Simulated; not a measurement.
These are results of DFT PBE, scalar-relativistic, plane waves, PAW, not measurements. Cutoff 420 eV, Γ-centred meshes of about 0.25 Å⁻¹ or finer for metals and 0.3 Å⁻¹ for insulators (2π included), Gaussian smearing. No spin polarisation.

These are static total energies at zero pressure.

Compare these two cells of Hg2I, each relaxed at this level.

A. Space group Cmmm (No. 65), orthorhombic, a = 6.243 Å, b = 6.885 Å, c = 5.522 Å. Hg has 2 Hg at 2.73–2.80 Å, 2 I at 3.42 Å and 2 I at 3.72 Å; around I lie 4 Hg at 3.42 Å and 4 Hg at 3.72 Å.

B. Space group P6_3mc (No. 186), hexagonal, a = 4.346 Å, c = 12.253 Å. Hg on its first site has 3 Hg at 3.01 Å and 3 I at 3.23 Å; Hg on its second site has 3 Hg at 3.01 Å and 3 I at 3.48 Å; around I lie 3 Hg at 3.23 Å and 3 Hg at 3.48 Å.

**Question.** Which is lower in energy, and by how much?

**Answer.** B is lower, by 11 meV/atom. A has space group Cmmm (No. 65), 39.6 Å³/atom and no gap on its mesh; B has space group P6_3mc (No. 186), 33.4 Å³/atom and no gap. Counting I atoms around Hg (those within 1.25 times the shortest such distance or 1.15 times the sum of covalent radii; the shortest distance is added where it is long for a bond; a slash parts the counts of unlike sites), A has Hg 4 from 3.4 Å and B has Hg 3 from 3.2 Å/3 from 3.5 Å. The denser one is the lower, and pressure would at first widen the difference. Both come from trial cells of a structure search, whose lowest cell (P-3m1, 32.9 Å³/atom) lies 36 meV/atom below the lower of the two.

For metals, differences of a few meV/atom aren't resolved. These runs have no spin–orbit coupling, which can matter for Hg and I. In Cmmm an odd number of electrons in the primitive cell allows no gap without spin; a larger cell or a magnetic state could open one. Cells relaxed within their symmetry can be saddle points. Some types were kept out of the candidates beforehand, so the set may lack a known form.

Run times: 3 of the runs behind this (PBE cell relaxation; inputs of 3 to 6 atoms) needed 60 s to 4.5 min of wall time each, on one thread of Arm Neoverse V2. Launch command: `dft run input.yaml --threads 1 --pin off --max-ram 2560MiB --backend cpu --events-out ev --progress --plain --runs-dir out`. The hosts were shared with other jobs. The program was a development build.
